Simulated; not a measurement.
Al2GaSb3, ordered on the zincblende lattice with 6 atoms a cell, 6 atoms and 64 valence electrons in a cell of about 176 Å³, was run 7 times, each time on 4 threads of Arm Neoverse V1 (shared host).

```tsv
run	k mesh	irreducible k	cutoff (eV)	plane waves	bands	SCF iterations	wall time	peak host memory (GiB)
relaxation, PBE	6×6×6	46	420	3591	39	31	40 s	0.61
relaxation, r2SCAN	6×6×6	46	500	4427	39	31	83 s	0.99
bands, PBE	8×8×8	95	420	3421	37	8	?	?
single point, r2SCAN	8×8×8	95	500	4427	37	7	?	?
single point, HSE06	4×4×4	18	420	3421	37	16	?	?
single point, PBE+SOC	8×8×8	95	420	3421	74	8	2.1 min	2.5
single point, PBE0	4×4×4	18	420	3421	37	17	4 min	4.1
```

(1) What time and memory did the runs marked ? need?

## Answers

(1)

| run | wall time | peak host memory (GiB) |
| --- | --- | --- |
| single point, HSE06 | 3.8 min | 4.2 |
| bands, PBE | 24 s | 0.74 |
| single point, r2SCAN | 39 s | 1.1 |

Only the levels marked +SOC include spin-orbit coupling.
